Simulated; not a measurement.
BP: changes ranked by their effect on the pressure

```
CELL_PARAMETERS angstrom
0.00000 2.15980 2.15980
2.15980 0.00000 2.15980
2.15980 2.15980 0.00000
ATOMIC_POSITIONS crystal
B 0.00000 0.00000 0.00000
P 0.50000 0.50000 0.50000
```

Atom numbers follow the list: B1, P2.

Conventional cell: a = 4.320 Å, b = 4.320 Å, c = 4.320 Å, α = 90.00°, β = 90.00°, γ = 90.00°. B (atom 1) is surrounded by 6 P at 2.16 Å. P (atom 2) has 6 B at 2.16 Å as nearest neighbours.

The structure comes from a relaxation in the same program, started in the rocksalt type, and has space group Fm-3m. Whether it is a known phase or the ground state wasn't checked.

These are results of an electronic-structure code, DFT, PBE, all-electron LAPW, scalar-relativistic, not measurements.

Numerical set-up: a Γ-centred 16×16×16 k mesh, Fermi–Dirac smearing of 0.05 eV, basis error target 0.5 meV/atom, no spin polarisation.

In this reference run the pressure is 0.0 GPa (positive in compression). Each change below is made alone, on the same k mesh, with fractional coordinates held unless an atom is moved; x, y and z are the Cartesian axes.

Order the changes by the shift of the pressure, most negative first.
A. volume scaled by 1.03
B. volume scaled by 0.97
C. x and y strained by +3 %, z held
D. atom 2 (P) moved by (0.0289, 0.0289, 0.0289) Å

C (-8.2 GPa), A (-4.5 GPa), D (+0.2 GPa), B (+5.3 GPa).

Timing: 5 timed runs behind this (inputs of 2 atoms) took 5 to 57 s of wall time each (median 7.5 s), on one thread of Intel Xeon 6975P-C (Granite Rapids), where recorded. Launch command: `dft run input.yaml --threads 1 --pin off --max-ram 2048MiB --backend cpu --events-out ev --progress --plain --runs-dir out`. Some hosts were shared with other jobs. The program was a development build.
